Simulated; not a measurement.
# Ge$_{2}$Pt$_{3}$: zone-centre modes

Method: DFT PBE, scalar-relativistic, plane waves, PAW. Cutoff 420 eV, 10×10×6 k-points (Γ-centred), Fermi-Dirac smearing of 0.15 eV. No spin polarisation. Phonons by linear response, acoustic sum rule imposed.

Equilibrium structure at this level:
```xyz
5
Lattice="3.8600 0.0000 0.0000 0.0000 3.8600 0.0000 0.0000 0.0000 6.2443" Properties=species:S:1:pos:R:3 pbc="T T T"
Ge    0.0000    0.0000    4.4696
Ge    1.9300    1.9300    1.7159
Pt    1.9300    0.0000    6.0846
Pt    0.0000    1.9300    6.0846
Pt    0.0000    0.0000    2.0642
```

It was reached by relaxing an invented guess, and it needn't be the stable form of this composition. In a metal, frequencies depend on the k mesh and the smearing, soft modes most. Spin–orbit coupling is left out, which matters for heavy elements.

Optical modes at Γ:
```
frequency (meV)  degeneracy
            7.3           2
            9.3           1
           11.2           2
           16.6           1
           17.4           2
           18.9           1
           26.0           2
           35.2           1
```

All 12 optical modes at Γ are real: no displacement of atoms at fixed cell lowers the energy to second order. Strains and modes at other wave vectors aren't tested by this run.

Time and hardware: the PBE phonon run behind this took 21 min of wall time on one thread of Intel Xeon at 2.5 GHz (Skylake/Cascade Lake), with a peak memory of 1.9 GiB. Launch command: `dft run input.yaml --threads 1 --pin off --max-ram 2560MiB --backend cpu --events-out ev --progress --plain --runs-dir out`. The host was shared with other jobs. The program was a development build.
